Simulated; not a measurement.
InGa2N3, ordered on the zincblende lattice (I-4m2) with 6 atoms a cell, relaxed with r2SCAN. Space group I-4m2 (No. 119), tetragonal; conventional cell a = 3.285 Å, c = 14.095 Å, 12.67 Å³ an atom. Around Ga lie 4 N at 1.96–1.97 Å; around N lie 4 Ga at 1.97 Å; around N lie 2 Ga at 1.96 Å and 2 In at 2.14 Å; around In lie 4 N at 2.14 Å.

The questions ask for values computed with a plane-wave code on this geometry. Simulation only: non-magnetic, and no claim that this is the phase found in nature.

Given (10×10×10 mesh): With r2SCAN the gap is 1.03 eV and direct, at Γ.

Question: Estimate the gap with PBE on 10×10×10.

Answer: PBE gives a direct gap of 0.69 eV at Γ. The gap differs by -0.34 eV from r2SCAN's.

Question: How does the gap change from r2SCAN to PBE+SOC (10×10×10)?

Answer: With PBE+SOC the gap is 0.69 eV and direct, at Γ. Spin-orbit coupling itself accounts for -0.002 eV. The gap differs by -0.34 eV from r2SCAN's.

Question: Estimate the gap with HSE06 on 6×6×6.

Answer: HSE06 gives a direct gap of 1.79 eV at Γ. The gap differs by +0.76 eV from r2SCAN's.

Question: What does PBE0 give for the gap (6×6×6 mesh)?

Answer: The PBE0 gap is direct at Γ: 2.44 eV. The gap differs by +1.41 eV from r2SCAN's.

Only the levels marked +SOC include spin-orbit coupling.

Timing: 7 timed runs behind this (inputs of 6 atoms) took 9.5 s to 3.9 min of wall time each (median 62 s), on 4 threads of Arm Neoverse V1. Among them: PBE band structure, 9.5 s; PBE relaxation, 62 s; r2SCAN relaxation, 93 s; PBE0 single point, 3.9 min. Each time covers all that its run computed. The hosts were shared, so the times are rough. The program was a development build.
